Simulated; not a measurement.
# Thickness series of a HfN/AlN/HfN junction, part 2 of 6

Wanted: T(E), the conductance and its decay constant for HfN/AlN/HfN. Both electrodes are HfN rock salt(111); the barrier is AlN wurtzite(0001) (whole bilayers). In the first transport cell, after relaxation, the nearest pair of electrode and barrier is Hf–N at 2.46 Å, at a slant, at the lower face and Hf–Al at 3.02 Å, at a slant, at the upper one. All share a net of side 3.203 Å, which strains the lower electrode by +0.0 % and the barrier by +2.3 %, against typed lattice constants near PBE's. The first steps treat the bulk electrodes alone.

PBE DFT, plane waves, PAW files (the session's first sound run).

So far: The starting structure; The strained electrode.

## 3. Relaxation

System of this step: HfN/AlN/HfN. The cell holds 16 atoms: 8 N, 4 Hf and 4 Al. Cell: a = 3.203 Å, b = 3.203 Å, c = 35.908 Å, α = 90.0°, β = 90.0°, γ = 120.0°. Vacuum lies along c.

Tunnelling depends exponentially on distance, so the interfaces are relaxed first. A short slab in vacuum serves: only the barrier and the layers next to it are taken over, and later cells can add or drop layers in the barrier's middle. The dipole correction removes the field that unlike faces would set up across the vacuum.

input.yaml reads:

```yaml
crystal:
  lattice:
    - [3.203, 0.0, 0.0]
    - [-1.6015, 2.7738793683, 0.0]
    - [0.0, 0.0, 35.9083860531]
  atoms:
    - { symbol: "N", position: [0.0, 0.0, 0.2227891832] }
    - { symbol: Hf, position: [0.33333333, 0.66666667, 0.2592083561] }
    - { symbol: "N", position: [0.66666667, 0.33333333, 0.295627529] }
    - { symbol: Hf, position: [0.0, 0.0, 0.3320467019] }
    - { symbol: "N", position: [0.33333333, 0.66666667, 0.3793104083] }
    - { symbol: Al, position: [0.66666667, 0.33333333, 0.3955375148] }
    - { symbol: "N", position: [0.66666667, 0.33333333, 0.4480693339] }
    - { symbol: Al, position: [0.33333333, 0.66666667, 0.4642964404] }
    - { symbol: "N", position: [0.33333333, 0.66666667, 0.5168282595] }
    - { symbol: Al, position: [0.66666667, 0.33333333, 0.5330553659] }
    - { symbol: "N", position: [0.66666667, 0.33333333, 0.5855871851] }
    - { symbol: Al, position: [0.33333333, 0.66666667, 0.6018142915] }
    - { symbol: Hf, position: [0.66666667, 0.33333333, 0.6679532981] }
    - { symbol: "N", position: [0.0, 0.0, 0.704372471] }
    - { symbol: Hf, position: [0.33333333, 0.66666667, 0.7407916439] }
    - { symbol: "N", position: [0.66666667, 0.33333333, 0.7772108168] }
kpoints:
  mp_grid: { grid: [8, 8, 1] }
scf:
  occupations: { method: fermi_dirac, width: 0.1 }
  max_iter: 150
hamiltonian:
  xc: pbe
efield:
  axis: 3
  dipole_correction: true
relax:
  f_tol: 0.04
  max_steps: 60
output:
  forces: true
```

The run is started by

```console
> dft run input.yaml --threads 4 --pin off --max-ram 12288MiB --backend cpu --events-out ev --progress --plain --runs-dir out
```

Numbers of over 12 decimals in the logs are rounded to 6 here.

Log:

```text
[...]
Crystal: 16 atoms, lattice volume = 319.037 Å³
Basis set: ecut = 420 eV, 6337 PW (Γ), exchange–correlation on 48×48×486 points (8 copies of the dense FFT grid, shifted against one another)
Bands: 94, of which v1, the nominal top of the filled ones, is band 78 counted from 1 (77 counted from 0)
Symmetry: 6 space group operations
[...]
k-points: 10 of 64 (time reversal used)
[...]
SCF iter   1: F=—  HF=-68124.256263 eV  |F-HF|=—  |Δ(HF+E_count)|=         —  Δρ=2.11e-2  dr2=8.69e1  ethr=1.77e-3  p=0.070 e·Å  D=3.95e-2 V/Å  ΔV_dip=-1.42 eV  dr2_dipole=8.58e1  V_vac-E_F(+/−)=7.06/8.48 eV  ⟨swp⟩=7.6  Hψ=4256  notcnv=0  defer=16
efield: sawtooth ramp at fractional position 0.9500 (placed from the atoms, in the widest stretch of the axis that holds none; the zero of the levels goes with the place), width 0.1000; the density the first Hamiltonian is built on has a dipole p = 0.070 e·Å; the dipole correction subtracts the counter field D = 3.95e-2 V/Å, which shifts the + side's vacuum level by -1.42 eV against the − side's; the planar-averaged density in the ramp window peaks in size at 1.8e-4 e/Å³
[...]
SCF iter   2: F=—  HF=-68141.398995 eV  |F-HF|=—  |Δ(HF+E_count)|=    1.71e1  Δρ=1.17e-1  dr2=1.50e3  ethr=1.77e-3  p=-0.338 e·Å  D=-1.92e-1 V/Å  ΔV_dip=6.89 eV  dr2_dipole=1.33e3  V_vac-E_F(+/−)=13.18/6.29 eV  ⟨swp⟩=5.0  Hψ=2150  notcnv=0  defer=35  recentre
[...]
SCF iter  12: F=-68123.113642 eV  HF=-68123.113673 eV  |F-HF|=3.02e-5  |Δ(HF+E_count)|=   1.12e-5  Δρ=4.09e-5  dr2=2.71e-5  ethr=2.56e-8  p=0.007 e·Å  D=4.23e-3 V/Å  ΔV_dip=-0.15 eV  dr2_dipole=6.04e-6  V_vac-E_F(+/−)=8.09/8.24 eV  ⟨swp⟩=5.1  Hψ=4526  notcnv=0
SCF 1 converged in 12 iterations: F = -68123.113642 eV  dr2 = 2.71e-5
[...]
relax step   1: F+E_penalty+E_count = -68123.11364247 eV  Δ(F+E_penalty+E_count) = +0.000e0 eV  max|allowed force component| = 6.147e0 eV/Å  Δτ_max = 0.0000 Å  (12 SCF iters, dr2 threshold 4.00e-5 eV, accepted)
[...]
SCF iter   1: F=—  HF=-68126.737264 eV  |F-HF|=—  |Δ(HF+E_count)|=         —  Δρ=2.76e-2  dr2=4.49e0  ethr=2.86e-3  p=0.007 e·Å  D=4.23e-3 V/Å  ΔV_dip=-0.15 eV  dr2_dipole=1.11e-1  V_vac-E_F(+/−)=8.14/8.29 eV  ⟨swp⟩=1.0  Hψ=4230  notcnv=0  defer=24
efield: sawtooth ramp at fractional position 0.9500 (handed on by an earlier solve), width 0.1000; the density the first Hamiltonian is built on has a dipole p = 0.007 e·Å; the dipole correction subtracts the counter field D = 4.23e-3 V/Å, which shifts the + side's vacuum level by -0.15 eV against the − side's; the planar-averaged density in the ramp window peaks in size at 1.4e-7 e/Å³
[...]
SCF iter   2: F=—  HF=-68126.667585 eV  |F-HF|=—  |Δ(HF+E_count)|=   6.97e-2  Δρ=3.00e-2  dr2=5.50e0  ethr=2.86e-3  p=0.015 e·Å  D=8.61e-3 V/Å  ΔV_dip=-0.31 eV  dr2_dipole=2.44e0  V_vac-E_F(+/−)=6.40/6.71 eV  ⟨swp⟩=3.3  Hψ=1679  notcnv=0  defer=24
[...]
SCF iter   8: F=-68126.036323 eV  HF=-68126.036346 eV  |F-HF|=2.31e-5  |Δ(HF+E_count)|=   2.66e-5  Δρ=6.23e-5  dr2=3.02e-5  ethr=6.41e-8  p=0.004 e·Å  D=2.25e-3 V/Å  ΔV_dip=-0.08 eV  dr2_dipole=3.83e-6  V_vac-E_F(+/−)=7.40/7.48 eV  ⟨swp⟩=3.8  Hψ=4135  notcnv=0
SCF 2 converged in 8 iterations: F = -68126.036323 eV  dr2 = 3.02e-5
[...]
relax step   2: F+E_penalty+E_count = -68126.03632296 eV  Δ(F+E_penalty+E_count) = -2.923e0 eV  max|allowed force component| = 2.434e0 eV/Å  Δτ_max = 0.1944 Å  (8 SCF iters, dr2 threshold 1.00e-4 eV, accepted)
[...]
SCF iter   8: F=-68126.406123 eV  HF=-68126.406187 eV  |F-HF|=6.41e-5  |Δ(HF+E_count)|=   1.83e-5  Δρ=4.97e-5  dr2=5.16e-5  ethr=6.41e-8  p=-0.015 e·Å  D=-8.51e-3 V/Å  ΔV_dip=0.31 eV  dr2_dipole=1.76e-5  V_vac-E_F(+/−)=5.54/5.24 eV  ⟨swp⟩=3.8  Hψ=4074  notcnv=0
SCF 3 converged in 8 iterations: F = -68126.406123 eV  dr2 = 5.16e-5
[...]
relax step   3: F+E_penalty+E_count = -68126.40612261 eV  Δ(F+E_penalty+E_count) = -3.698e-1 eV  max|allowed force component| = 1.502e0 eV/Å  Δτ_max = 0.1573 Å  (8 SCF iters, dr2 threshold 1.00e-4 eV, accepted)
[...]
relax step   4: F+E_penalty+E_count = -68126.54091728 eV  Δ(F+E_penalty+E_count) = -1.348e-1 eV  max|allowed force component| = 2.207e-1 eV/Å  Δτ_max = 0.1629 Å  (8 SCF iters, dr2 threshold 1.00e-4 eV, accepted)
[...]
relax step   5: F+E_penalty+E_count = -68126.55351289 eV  Δ(F+E_penalty+E_count) = -1.260e-2 eV  max|allowed force component| = 1.730e-1 eV/Å  Δτ_max = 0.0499 Å  (8 SCF iters, dr2 threshold 3.04e-6 eV, accepted)
[...]
relax step   6: F+E_penalty+E_count = -68126.55593263 eV  Δ(F+E_penalty+E_count) = -2.420e-3 eV  max|allowed force component| = 1.749e-1 eV/Å  Δτ_max = 0.0324 Å  (8 SCF iters, dr2 threshold 1.87e-6 eV, accepted)
[...]
relax step   7: F+E_penalty+E_count = -68126.55884653 eV  Δ(F+E_penalty+E_count) = -2.914e-3 eV  max|allowed force component| = 3.199e-2 eV/Å  Δτ_max = 0.0169 Å  (6 SCF iters, dr2 threshold 1.88e-5 eV, accepted)
[...]
SCF iter   5: F=-68126.558855 eV  HF=-68126.558855 eV  |F-HF|=1.25e-9  |Δ(HF+E_count)|=   1.21e-8  Δρ=1.23e-6  dr2=5.65e-9  ethr=6.41e-11  p=0.000 e·Å  D=3.17e-5 V/Å  ΔV_dip=-0.00 eV  dr2_dipole=2.63e-9  V_vac-E_F(+/−)=6.22/6.22 eV  ⟨swp⟩=5.8  Hψ=3858  notcnv=0
SCF 8 converged in 5 iterations: F = -68126.558855 eV  dr2 = 5.65e-9
relax step   8: F+E_penalty+E_count = -68126.55885510 eV  Δ(F+E_penalty+E_count) = -8.574e-6 eV  max|allowed force component| = 3.192e-2 eV/Å  Δτ_max = 0.0000 Å  (5 SCF iters, accepted)
SCF converged after 5 iterations
Free energy (F): -68126.558855 eV
[...]
Internal energy: -68126.445059 eV  (E = F + TS)
E sigma→0 (E₀):  -68126.501957 eV
Entropy (-TS):   -0.113796 eV (-7.112 meV/atom)
Fermi energy:    6.651395 eV
Dipole field:    D = 0.000086 V/Å  (p = 0.000152 e·Å, saw-weighted, corrected)
Work function:   Φ+ = 6.2228 eV   Φ− = 6.2258 eV
Levels:          The Fermi level and band energies are counted from a zero that moves with the ramp; work functions are not
[...]
--- Forces (eV/Å), atoms counted from 1 ---
  atom   1  N     -0.00000000    -0.00000000    -0.00296110
  atom   2  Hf     0.00000000    -0.00000000     0.00538728
  atom   3  N     -0.00000000    -0.00000000    -0.00618292
  atom   4  Hf     0.00000000    -0.00000000     0.00363970
  atom   5  N     -0.00000000     0.00000000    -0.02065954
  atom   6  Al     0.00000000    -0.00000000     0.02630343
  atom   7  N      0.00000000    -0.00000000    -0.00093227
  atom   8  Al    -0.00000000     0.00000000    -0.00202661
  atom   9  N     -0.00000000     0.00000000     0.02153312
  atom  10  Al     0.00000000    -0.00000000    -0.03192598
  atom  11  N      0.00000000     0.00000000     0.01381025
  atom  12  Al    -0.00000000     0.00000000    -0.00658807
  atom  13  Hf    -0.00000000     0.00000000     0.00067572
  atom  14  N      0.00000000    -0.00000000    -0.00162400
  atom  15  Hf    -0.00000000     0.00000000     0.00089311
  atom  16  N      0.00000000    -0.00000000     0.00058879
  max |Σ_I F_I| component: 6.91e-5 eV/Å
--- Relaxed structure (8 steps of the walk, 8 accepted, 0 SCFs on fresh bases) ---
  F+E_penalty+E_count = -68126.55885510 eV   max|allowed force component| = 3.192e-2 eV/Å
  atoms:
    - { symbol: N, position: [-1.8070036216708224e-17, 1.6190752459683123e-17, 0.228138] }
    - { symbol: Hf, position: [0.333333, 0.666667, 0.250196] }
    - { symbol: N, position: [0.666667, 0.333333, 0.296544] }
    - { symbol: Hf, position: [-1.8070036216708205e-17, 1.619075245968314e-17, 0.330177] }
    - { symbol: N, position: [0.333333, 0.666667, 0.375557] }
    - { symbol: Al, position: [0.666667, 0.333333, 0.394723] }
    - { symbol: N, position: [0.666667, 0.333333, 0.446861] }
    - { symbol: Al, position: [0.333333, 0.666667, 0.464129] }
    - { symbol: N, position: [0.333333, 0.666667, 0.516524] }
    - { symbol: Al, position: [0.666667, 0.333333, 0.533987] }
    - { symbol: N, position: [0.666667, 0.333333, 0.586293] }
    - { symbol: Al, position: [0.333333, 0.666667, 0.604399] }
    - { symbol: Hf, position: [0.666667, 0.333333, 0.670973] }
    - { symbol: N, position: [-1.8070036216708196e-17, 1.619075245968313e-17, 0.703781] }
    - { symbol: Hf, position: [0.333333, 0.666667, 0.749940] }
    - { symbol: N, position: [0.666667, 0.333333, 0.772277] }
```

It took 48 s on 4 threads of Arm Neoverse V2, shared host; peak memory 0.99 GiB; 3.1 min of CPU time.

The steps of the relaxation:

| step | energy less that of the first step (eV) | largest force component (eV/Å) |
| --- | --- | --- |
| 1 | 0.0000 | 6.1466 |
| 2 | -2.9227 | 2.4341 |
| 3 | -3.2925 | 1.5020 |
| 4 | -3.4273 | 0.2207 |
| 5 | -3.4399 | 0.1730 |
| 6 | -3.4423 | 0.1749 |
| 7 | -3.4452 | 0.0320 |
| 8 | -3.4452 | 0.0319 |

Forces are held to the 6 operations that the run works with; a distortion that breaks them can't arise in this run.

The atoms that moved most (Å):

| atom | dx | dy | dz | length |
| --- | --- | --- | --- | --- |
| Hf15 | 0.000 | 0.000 | 0.328 | 0.328 |
| Hf2 | 0.000 | 0.000 | -0.324 | 0.324 |
| N1 | 0.000 | 0.000 | 0.192 | 0.192 |
| N16 | 0.000 | 0.000 | -0.177 | 0.177 |
| N5 | 0.000 | 0.000 | -0.135 | 0.135 |
| Hf13 | 0.000 | 0.000 | 0.108 | 0.108 |
| Al12 | 0.000 | 0.000 | 0.093 | 0.093 |
| Hf4 | 0.000 | 0.000 | -0.067 | 0.067 |

This step gave:

```
free energy               : -68126.5589 eV
Fermi energy              : 6.651 eV
work function, upper face : 6.223 eV
work function, lower face : 6.226 eV
dipole moment             : 1.52e-4 e·Å
dipole field              : 8.63e-5 V/Å
```

The largest force component on a free atom ends at 0.032 eV/Å. The work functions of the outer faces are 6.23 and 6.22 eV.

(Part 2 of 6 ends here.)

[Logs are printed without paths, hosts, clocks, repeated set-up lines and the standing remarks that a program may print on its own settings, such as how far it seeks lower states.]

[Hosts, paths, dates, database ids (printed as entryN), source tags and the programs' standing remarks are cut or masked in the printed files.]
